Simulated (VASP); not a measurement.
# Bi₈H: nudged elastic band

Bi₈H, defect, 9 atoms in the cell. PBE, nudged elastic band; PAW potentials Bi_d, H (PBE set).

Path: an interstitial H atom hops to the next site of its kind; Moving images: 3.

## Input

INCAR.step1:
```
SYSTEM = Bi8H
ALGO = Normal
EDIFF = 1E-6
EDIFFG = -0.02
ENCUT = 250
IBRION = 2
ISIF = 2
ISMEAR = 1
KPAR = 6
LASPH = .True.
LCHARG = .False.
LREAL = .False.
LWAVE = .False.
NELM = 100
NSW = 100
POTIM = 0.5
PREC = Normal
SIGMA = 0.1
```

INCAR.step3:
```
SYSTEM = Bi8H
ALGO = Normal
EDIFF = 1E-6
EDIFFG = -0.05
ENCUT = 250
IBRION = 1
IMAGES = 3
ISMEAR = 1
KPAR = 2
LASPH = .True.
LCHARG = .False.
LREAL = .False.
LWAVE = .False.
NELM = 100
NSW = 100
POTIM = 0.3
PREC = Normal
SIGMA = 0.1
SPRING = -5
```

KPOINTS:
```
k-points
0
Gamma
  3 3 3
```

00/POSCAR:
```
Bi8H
1.0
   -4.5350000000     -2.6182834708      3.9380000000
    4.5350000000     -2.6182834708      3.9380000000
    0.0000000000      5.2365669416      3.9380000000
Bi H
8 1
Direct
    0.7598442803      0.7754553678      0.7568471204
    0.2352991597      0.2676705440      0.7128826528
    0.2792925438      0.7582597674      0.2477670314
    0.7697677189      0.3129832614      0.2732898442
    0.2302322811      0.2267101558      0.1870167386
    0.7647008403      0.7871173472      0.2323294560
    0.7207074562      0.2522329686      0.7417402326
    0.2401557197      0.7431528796      0.7245446322
    0.5000000000      0.3625288193      0.1374711807
```

01/POSCAR:
```
Bi8H
1.0
   -4.5350000000     -2.6182834708      3.9380000000
    4.5350000000     -2.6182834708      3.9380000000
    0.0000000000      5.2365669416      3.9380000000
Bi H
8 1
Direct
    0.7781461299      0.7688701556      0.7376099666
    0.2600115175      0.2802940724      0.7116182275
    0.2808263025      0.7853037008      0.2324352481
    0.7712641803      0.3014106471      0.2420940826
    0.2013687817      0.2023017057      0.1614648016
    0.7720137365      0.7741082223      0.2148032449
    0.7360183227      0.2467642917      0.7075457851
    0.2622838436      0.7540971394      0.7100043533
    0.4380671851      0.3729611761      0.2963131792
```

02/POSCAR:
```
Bi8H
1.0
   -4.5350000000     -2.6182834708      3.9380000000
    4.5350000000     -2.6182834708      3.9380000000
    0.0000000000      5.2365669416      3.9380000000
Bi H
8 1
Direct
    0.7980655010      0.7647112354      0.7233315902
    0.2784751454      0.2802191732      0.7437583867
    0.2998732789      0.7936310103      0.2093536499
    0.7741623491      0.2920898937      0.2170318921
    0.2388055050      0.1963591353      0.1328289273
    0.7784927200      0.7636188743      0.2013926244
    0.7487430657      0.2402208904      0.6852370659
    0.2795002314      0.7713130581      0.7044703395
    0.3038822035      0.3839478404      0.3964844128
```

03/POSCAR:
```
Bi8H
1.0
   -4.5350000000     -2.6182834708      3.9380000000
    4.5350000000     -2.6182834708      3.9380000000
    0.0000000000      5.2365669416      3.9380000000
Bi H
8 1
Direct
    0.8122641922      0.7610356426      0.7121146305
    0.3141790190      0.2898306684      0.7402077298
    0.3077911685      0.7816862971      0.2080624886
    0.7863975145      0.2835312136      0.1958760315
    0.2730524439      0.2153284044      0.1454142762
    0.7854875873      0.7581635386      0.1909027770
    0.7741440969      0.2377996072      0.6639190265
    0.2952191852      0.7782031648      0.6952905546
    0.1514647925      0.3805325745      0.4621013741
```

04/POSCAR:
```
Bi8H
1.0
   -4.5350000000     -2.6182834708      3.9380000000
    4.5350000000     -2.6182834708      3.9380000000
    0.0000000000      5.2365669416      3.9380000000
Bi H
8 1
Direct
    0.8334770133      0.7583785855      0.6933554111
    0.3253489906      0.3117908159      0.7169361905
    0.3153056987      0.7744321932      0.2011196200
    0.7931953472      0.2682224538      0.1574030994
    0.2776340978      0.2510890333      0.1860658589
    0.7958054124      0.7433248245      0.1700122512
    0.7857621205      0.2275082540      0.6326536285
    0.3179157640      0.7870413450      0.6762219907
    0.0555555556      0.3643236058      0.5801208386
```

POSCAR.step1:
```
Bi8H
1.0
   -4.5350000000     -2.6182834708      3.9380000000
    4.5350000000     -2.6182834708      3.9380000000
    0.0000000000      5.2365669416      3.9380000000
Bi H
8 1
Direct
    0.7660000000      0.7660000000      0.7660000000
    0.2660000000      0.2660000000      0.7660000000
    0.2660000000      0.7660000000      0.2660000000
    0.7660000000      0.2660000000      0.2660000000
    0.2340000000      0.2340000000      0.2340000000
    0.7340000000      0.7340000000      0.2340000000
    0.7340000000      0.2340000000      0.7340000000
    0.2340000000      0.7340000000      0.7340000000
    0.5000000000      0.4861111111      0.0138888889
```

POSCAR.step2:
```
Bi8H
1.0
   -4.5350000000     -2.6182834708      3.9380000000
    4.5350000000     -2.6182834708      3.9380000000
    0.0000000000      5.2365669416      3.9380000000
Bi H
8 1
Direct
    0.7660000000      0.7660000000      0.7660000000
    0.2660000000      0.2660000000      0.7660000000
    0.2660000000      0.7660000000      0.2660000000
    0.7660000000      0.2660000000      0.2660000000
    0.2340000000      0.2340000000      0.2340000000
    0.7340000000      0.7340000000      0.2340000000
    0.7340000000      0.2340000000      0.7340000000
    0.2340000000      0.7340000000      0.7340000000
    1.0000000000      0.4861111111     -0.4861111111
```

Commands (each step's output is kept before the next begins):
```
cat potpaw_PBE.64/Bi_d/POTCAR potpaw_PBE.64/H/POTCAR > POTCAR
cp INCAR.step1 INCAR
cp POSCAR.step1 POSCAR
mpirun -np 6 vasp_std > vasp.out
cp POSCAR.step2 POSCAR
mpirun -np 6 vasp_std > vasp.out
# 00 and 04 hold the relaxed ends; the images between are interpolated (pair-distance (IDPP))
cp INCAR.step3 INCAR
mpirun -np 6 vasp_std > vasp.out
```

## Result

- Barrier (eV): 0.039
- Barrier of the reverse step (eV): 0.038
- Energy of the second end over the first (eV): 0.001
- Top of the path (share of its length): 0.40
- Length of the path (Å): 4.80
- Steps of the band: 17
- Ionic steps, all stages: 121
- Electronic steps, all stages: 1015

Energy along the relaxed band:

| Image | Distance along the path (Å) | Energy above the first end (eV) | Slope along the path (eV/Å) | Largest force across the path (eV/Å) |
|---|---|---|---|---|
| 0 | 0.000 | 0.000 | relaxed end |  |
| 1 | 1.193 | 0.021 | 0.045 | 0.028 |
| 2 | 2.392 | 0.028 | -0.045 | 0.045 |
| 3 | 3.593 | 0.009 | 0.029 | 0.044 |
| 4 | 4.797 | 0.001 | relaxed end |  |

No image sits on the top: the highest one reads 0.028 eV, and the cubic through energies and slopes puts the barrier at 0.039 eV.

The two ends have the same energy within 0.01 eV.

Limits: the cell holds 9 atoms, so the vacancy or interstitial meets its own images and the barrier isn't that of a lone defect.

VASP 6.6.1 took 684 s on 6 cores (AMD EPYC 9R45 (Zen 5)), a shared host.
